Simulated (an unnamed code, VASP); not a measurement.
# SnTe2: VASP beside the unnamed code, part 2 of 2

Aim: how closely do two programs agree when they are given the same cell, functional and k mesh? The cell is generated by rule, not measured, and may not be a known phase. The cell is taken from a series of runs on this material, whose earlier steps may have relaxed, scaled, displaced or heated it; both programs get it as it stands.

VASP 6.6.1 and the unnamed code.

So far. Step 2 (unnamed code: single point, PBE, pair 1): The run ends at a pressure of 0.00 GPa, with forces up to 0.077 eV/Å. Step 3 (VASP: single point, PBE, pair 1): The run ends at a pressure of -0.02 GPa, with forces up to 0.076 eV/Å.

## 5. VASP: single point, PBE, pair 2

Level of this step: PBE; plane waves and PAW (Sn_d, Te); invented cell (VASP).

With cell and atoms fixed, the geometry can't cause a difference; cores, projectors, grids and the points listed under the comparison can.

INCAR reads:

```
SYSTEM = SnTe2
PREC = Accurate
ENCUT = 500
EDIFF = 1E-06
NELM = 120
ISMEAR = 1
SIGMA = 0.2
LREAL = .FALSE.
ALGO = Normal
GGA = PE
NBANDS = 64
LORBIT = 11
LWAVE = .FALSE.
LCHARG = .FALSE.
ISIF = 2
LASPH = .TRUE.
GGA_COMPAT = .FALSE.
KPAR = 2
```

POSCAR reads:

```
SnTe2
1.0
    0.0000000000      0.0000000000     -4.4240602484
   -7.0577214653     -7.0577214653      0.0000000000
   -7.0577214653      7.0577214653      0.0000000000
Sn Te
4 8
Direct
    0.0000000000      0.5050628220      0.5000000000
    0.0000000000      0.9949371780      0.0000000000
    0.5000000000      0.9999045177      0.5000000000
    0.5000000000      0.5000954823      0.0000000000
    0.0000000000      0.1983628200      0.5000000000
    0.0000000000      0.6974985609      0.0000000000
    0.0000000000      0.8025014391      0.5000000000
    0.0000000000      0.3016371800      0.0000000000
    0.5000000000      0.0080151282      0.1979306904
    0.5000000000      0.4919848718      0.6979306904
    0.5000000000      0.0080151282      0.8020693096
    0.5000000000      0.4919848718      0.3020693096
```

KPOINTS reads:

```
Automatic mesh
0
Gamma
8 4 4
0 0 0
```

Potentials, in the order of the species: Sn_d and Te (PBE family, release 64).

Run with:

```
> mpirun -np 2 vasp_std
```

Numbers of over 12 decimals in the logs are rounded to 6 here.

The log of the run:

```text
[... set-up lines as in an earlier step ...]
 entering main loop
       N       E                     dE             d eps       ncg     rms          rms(c)
DAV:   1     0.950779296209E+03    0.95078E+03   -0.42398E+04  5760   0.162E+03
DAV:   2     0.113622819427E+03   -0.83716E+03   -0.81312E+03  6056   0.403E+02
DAV:   3    -0.296956312481E+02   -0.14332E+03   -0.13894E+03  6752   0.171E+02
DAV:   4    -0.395745074229E+02   -0.98789E+01   -0.97008E+01  6672   0.452E+01
[...]
DAV:  12    -0.395108970618E+02   -0.21504E-04   -0.26804E-05  5608   0.193E-02    0.147E-02
DAV:  13    -0.395109059366E+02   -0.88748E-05   -0.13626E-05  5656   0.123E-02    0.116E-02
DAV:  14    -0.395109065819E+02   -0.64529E-06   -0.87968E-07  3848   0.435E-03
   1 F= -.39510907E+02 E0= -.39510697E+02  d E =-.628742E-03
```

Parts of OUTCAR (step 5):

```text
  Total       -0.1013606     -0.1013606     -0.0395957      0.2384524      0.0000000      0.0000000
  in kB       -0.3684678     -0.3684678     -0.1439390      0.8668265      0.0000000      0.0000000
  external PRESSURE =      -0.2936249 kB  Pullay stress =       0.0000000 kB

 POSITION                                       TOTAL-FORCE (eV/Angst)
 -----------------------------------------------------------------------------------
     -7.09345     -0.03573      0.00000        -0.054649     -0.054649      0.000000
     -7.02199     -7.02199      0.00000         0.054649      0.054649      0.000000
    -10.58591     -3.52819     -2.21203         0.000741      0.000741      0.000000
     -3.52953     -3.52953     -2.21203        -0.000741     -0.000741      0.000000
     -4.92885      2.12887      0.00000        -0.011920     -0.011920      0.000000
     -4.92275     -4.92275      0.00000         0.003787      0.003787      0.000000
     -9.19269     -2.13497      0.00000        -0.003787     -0.003787      0.000000
     -2.12887     -2.12887      0.00000         0.011920      0.011920      0.000000
     -1.45351      1.34037     -2.21203        -0.103110     -0.101233      0.000000
     -8.39809      1.45351     -2.21203         0.101233      0.103110      0.000000
     -5.71735      5.60421     -2.21203        -0.101233     -0.103110      0.000000
     -5.60421     -1.34037     -2.21203         0.103110      0.101233      0.000000
 -----------------------------------------------------------------------------------
    total drift:                               -0.000000      0.000000     -0.000000

  FREE ENERGIE OF THE ION-ELECTRON SYSTEM (eV)
  ---------------------------------------------------
  free  energy   TOTEN  =       -39.5109065819 eV

  energy  without entropy=      -39.5102778404  energy(sigma->0) =      -39.51069700

[... 2 parts as in an earlier step ...]

[... 1 further part left out ...]
[key lines of the parts left out:]
E-fermi :   4.3839
```

The run ends at a pressure of -0.03 GPa, with forces up to 0.14 eV/Å.

## 6. The unnamed code: single point, PBE, pair 2

The same cell, functional, mesh and smearing now go to the unnamed code, which takes its cutoff from its data sets.

The cell is taken from a series of runs on this material, whose earlier steps may have relaxed, scaled, displaced or heated it; both programs get it as it stands.

input.yaml reads:

```yaml
crystal:
  lattice:
    - [0.0, 0.0, -4.4240602484]
    - [-7.0577214653, -7.0577214653, 0.0]
    - [-7.0577214653, 7.0577214653, 0.0]
  atoms:
    - { symbol: Sn, position: [0.0, 0.505062822, 0.5] }
    - { symbol: Sn, position: [0.0, 0.994937178, 1.0] }
    - { symbol: Sn, position: [0.5, 0.9999045177, 0.5] }
    - { symbol: Sn, position: [0.5, 0.5000954823, 0.0] }
    - { symbol: Te, position: [0.0, 0.19836282, 0.5] }
    - { symbol: Te, position: [0.0, 0.6974985609, 0.0] }
    - { symbol: Te, position: [0.0, 0.8025014391, 0.5] }
    - { symbol: Te, position: [0.0, 0.30163718, 0.0] }
    - { symbol: Te, position: [0.5, 0.0080151282, 0.1979306904] }
    - { symbol: Te, position: [0.5, 0.4919848718, 0.6979306904] }
    - { symbol: Te, position: [0.5, 0.0080151282, 0.8020693096] }
    - { symbol: Te, position: [0.5, 0.4919848718, 0.3020693096] }
kpoints:
  mp_grid: { grid: [8, 4, 4] }
hamiltonian:
  xc: pbe
scf:
  occupations: { method: methfessel_paxton, width: 0.2 }
output:
  forces: true
  stress: true
  eigenvalues: true
```

Run with:

```
> dft run input.yaml --threads 4 --pin off --max-ram 14336MiB --backend cpu --events-out ev --progress --plain --runs-dir out
```

The log of the run:

```text
[...]
Crystal: 12 atoms, lattice volume = 440.738 Å³
Basis set: ecut = 420 eV, 8627 PW (Γ), exchange–correlation on 60×144×144 points (8 copies of the dense FFT grid, shifted against one another)
Bands: 111, of which v1, the nominal top of the filled ones, is band 92 counted from 1 (91 counted from 0)
Symmetry: 8 space group operations
[...]
k-points: 45 of 128
[...]
k-point 0: bands = [... 88 lower, 6.1162, 6.1223, 6.7177, 6.7786, 6.8925, 6.9478, 7.3786, 7.4571, ... 15 higher]
  k-point 1: bands = [... 88 lower, 6.2412, 6.2992, 6.6439, 6.7606, 6.7818, 7.0069, 7.1734, 7.3982, ... 15 higher]
  k-point 2: bands = [... 88 lower, 6.4240, 6.4240, 6.6165, 6.6165, 6.8013, 6.8013, 7.2140, 7.2140, ... 15 higher]
  k-point 44: bands = [... 88 lower, 6.3996, 6.3996, 6.4054, 6.4054, 7.7680, 7.7680, 7.7726, 7.7726, ... 15 higher]
[key lines of the parts left out:]
SCF converged after 7 iterations
Free energy (F): -79935.489784 eV
Fermi energy:    6.798327 eV
P = ⅓ Tr σ = -0.0160 GPa (-0.160 kbar)
```

Run time: 26 s. Hardware: 4 threads of Arm Neoverse V2, shared host; peak memory 2.1 GiB.

The run ends at a pressure of -0.02 GPa, with forces up to 0.15 eV/Å.

## 7. Side by side

What differs besides the data sets and the points named for the pairs above, as far as they apply: the data sets hold 184 valence electrons in the unnamed code (on its default PAW (the set named soft_2) files) and 104 in VASP. Total energies have different zeros and are not compared.

The two programs side by side:

```csv
quantity,unnamed code,VASP,difference
pressure (GPa),-0.02,-0.03,+0.01
```

Forces on 7 of the 12 atoms, those with the largest forces and the largest differences (eV/Å; atoms numbered as in POSCAR):

```
atom        unnamed x, y, z           VASP x, y, z
 Sn1  -0.057, -0.057, 0.000  -0.055, -0.055, 0.000
 Sn2    0.057, 0.057, 0.000    0.055, 0.055, 0.000
 Te8    0.010, 0.010, 0.000    0.012, 0.012, 0.000
 Te9  -0.102, -0.104, 0.000  -0.103, -0.101, 0.000
Te10    0.104, 0.102, 0.000    0.101, 0.103, 0.000
Te11  -0.104, -0.102, 0.000  -0.101, -0.103, 0.000
Te12    0.102, 0.104, 0.000    0.103, 0.101, 0.000
```

The forces differ by 1.5 meV/Å r.m.s., which is 3.0 % of the r.m.s. force of 0.052 eV/Å (both taken over all components).

## 8. What came out

```json
{"difference in pressure (single point, PBE, pair 1)": "0.014 GPa", "r.m.s. force difference (single point, PBE, pair 2)": "1.5 meV/Å"}
```

What this shows: The r.m.s. force difference is 1.5 meV/Å (single point, PBE, pair 2), within the 12 meV/Å picked in this series as the mark of a large difference. The data sets hold unlike numbers of valence electrons (184 in the unnamed code and 104 in VASP), so part of the differences may come from the potentials. Such differences can come from data sets, numerical settings and the points named under the comparisons, not from the functional's error against experiment.

[Lines on the potential files, build, host, timing and source positions are cut from VASP's logs without a mark.]

[Logs are printed without paths, hosts, clocks, repeated set-up lines and the standing remarks that a program may print on its own settings, such as how far it seeks lower states.]

[Hosts, paths, dates, database ids (printed as entryN), source tags and the programs' standing remarks are cut or masked in the printed files.]

[VASP runs that did not converge can be left out without a line of their own.]
